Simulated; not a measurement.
# CaSnO₃ (cubic perovskite) under strain

CaSnO₃ (cubic perovskite), relaxed with r2SCAN in a plane-wave code. The symmetry is Pm-3m (No. 221, cubic); a = 4.017 Å in the conventional setting, 12.96 Å³ an atom. Around Ca lie 12 O at 2.84 Å; around Sn lie 6 O at 2.01 Å; around O lie 2 Sn at 2.01 Å and 4 Ca at 2.84 Å.

The axes x, y and z are those of this cell:
```xyz
5
Lattice="4.0167 0.0000 0.0000 0.0000 4.0167 0.0000 0.0000 0.0000 4.0167" Properties=species:S:1:pos:R:3 pbc="T T T"
Ca    0.0000    0.0000    0.0000
Sn    2.0084    2.0084    2.0084
O     2.0084    2.0084    0.0000
O     2.0084    0.0000    2.0084
O     0.0000    2.0084    2.0084
```

Unstrained: The PBE gap is indirect, 1.846 eV (R to Γ), below the direct gap of 2.851 eV at Γ. The r2SCAN gap is indirect, 2.599 eV (R to Γ), below the direct gap of 3.614 eV at Γ. With HSE06 the valence top lies at R and the conduction bottom at Γ, 3.542 eV higher; the smallest vertical gap, at Γ, is 4.562 eV. Meshes: PBE 6×6×6, r2SCAN 6×6×6, HSE06 4×4×4. Strains are changes of length per length, and xy shears are angles. After each strain the atoms were relaxed again with r2SCAN within the symmetry that the strain leaves, so tilts or polar shifts that break it weren't tested; points keep the names that they have in the unstrained zone. No spin polarisation. The prototype was imposed, so other structures may be more stable.

Changes of the least gap in eV (an overlap counts as a negative gap):
```csv
strain,volume change (%),space group,PBE,r2SCAN,HSE06,"energy rise, r2SCAN (meV/atom)"
isotropic -1.5 % on every length,-4.4,Pm-3m,+0.621,+0.647,+0.668,14.7
uniaxial +2.5 % along z,+2.5,P4/mmm,-0.342,-0.356,-0.362,7.9
"xy shear, engineering strain (angle) +0.5 %",0.0,Cmmm,-0.003,-0.003,-0.003,0.1
uniaxial -1.5 % along x,-1.5,P4/mmm,+0.199,+0.209,+0.217,3.2
```

Isotropic -1.5 % on every length. HSE06: the gap goes from 3.542 to 4.210 eV (+0.668 eV). Stress change with r2SCAN, compression positive: xx +8.63, yy +8.63, zz +8.63 GPa. For HSE06, dE_g/d ln V = -14.7 eV over this step.

Uniaxial +2.5 % along z, other directions held. HSE06: the gap goes from 3.542 to 3.180 eV (-0.362 eV). Stress change with r2SCAN, compression positive: xx -2.07, yy -2.07, zz -7.42 GPa.

Xy shear, engineering strain (angle) +0.5 %. HSE06: the gap goes from 3.542 to 3.539 eV (-0.003 eV). Stress change with r2SCAN, compression positive: xx 0.00, yy 0.00, zz 0.00, xy -0.40 GPa.

Uniaxial -1.5 % along x, other directions held. HSE06: the gap goes from 3.542 to 3.759 eV (+0.217 eV). Stress change with r2SCAN, compression positive: xx +5.49, yy +1.38, zz +1.38 GPa.

Spin-orbit coupling is left out, which matters wherever the heavy atoms make up the band edges.

The meshes of the hybrids are coarse, so their gaps aren't converged to the digits shown.

Wall times with 5 atoms in the input: PBE single point (5 runs), 1.8 to 3.6 s each; r2SCAN single point (5 runs), 3.6 to 7.9 s each; HSE06 single point (5 runs), 40 to 50 s each. They ran on 4 threads of Arm Neoverse N1. Launch command: `dft run input.yaml --threads 4 --pin off --max-ram 4608MiB --backend cpu --events-out ev --progress --plain --runs-dir out`. The times give a sense of scale, and aren't a controlled comparison. The hosts were shared with other jobs. The program was a development build.
